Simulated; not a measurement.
This is a relaxation of cell and atoms with the program on MgSe in the zincblende structure; the level of theory is LDA. The starting cell comes from a relaxation with PBE.

```yaml
crystal:
  lattice:
    - [0.0, 2.9975708777, 2.9975708777]
    - [2.9975708777, 0.0, 2.9975708777]
    - [2.9975708777, 2.9975708777, 0.0]
  atoms:
    - { symbol: Mg, position: [0.0, 0.0, 0.0] }
    - { symbol: Se, position: [0.25, 0.25, 0.25] }
kpoints:
  mp_grid: { grid: [6, 6, 6] }
hamiltonian:
  xc: lda
scf:
  occupations: { method: fermi_dirac, width: 0.02 }
relax:
  f_tol: 0.005
  cell: {}
output:
  write_density: true
  write_potential: true
  elf: true
  volumetric_format: npy
```

Some lines of the output have been replaced by numbered gaps.
```
Functional definition: SPW92
Crystal: 2 atoms, lattice volume = 53.869 Å³
Basis set: ecut = 420 eV, 1067 PW (Γ)
[1]
Symmetry: 24 space group operations
Space group: F-43m (ITA 216)
[2]
preconditioner: auto → none  [insulator: Δε(μ)=2.267 eV  σ=0.020 eV  ℏωp=14.3 eV]
relax step 1: F+E_penalty+E_count = -7287.30602351 eV  P = -2.789 GPa  Ω = 53.869 Å³
--- Relaxed structure (3 steps of the walk, 3 accepted, 1 SCFs on fresh bases) ---
[3]
```

Task: What stood in the gaps? They hold the relaxed structure, the band count, the count of irreducible k points.

Result:
```
[1]
Bands: 17, of which v1, the nominal top of the filled ones, is band 13 counted from 1 (12 counted from 0)
[2]
k-points: 16 of 216 (time reversal used)
[3]
  F+E_penalty+E_count = -7287.33589073 eV
  cell:  # Å, volume = 50.5995 Å³
    - [0.000000, 2.935658, 2.935658]
    - [2.935658, 0.000000, 2.935658]
    - [2.935658, 2.935658, 0.000000]
  atoms:
    - { symbol: Mg, position: [0.000000, 0.000000, 0.000000] }
    - { symbol: Se, position: [0.250000, 0.250000, 0.250000] }
```
Only the leading digits can be foreseen; the rest is this run's record.

Command: `dft run input.yaml --threads 2 --pin off --max-ram 2211MiB --backend cpu --events-out ev --progress --plain --runs-dir out`.

Task: It took 4.5 s on 2 threads of Intel(R) Xeon(R) Platinum 8375C CPU @ 2.90GHz (Ice Lake), with other jobs on the host, load about 0.6 per core. What peak of host memory did it reach?

Result: About 0.36 GiB.

The calculation is spin-unpolarised, and the structure need not be a phase that has been made.

The runs are scalar-relativistic, without spin-orbit coupling.
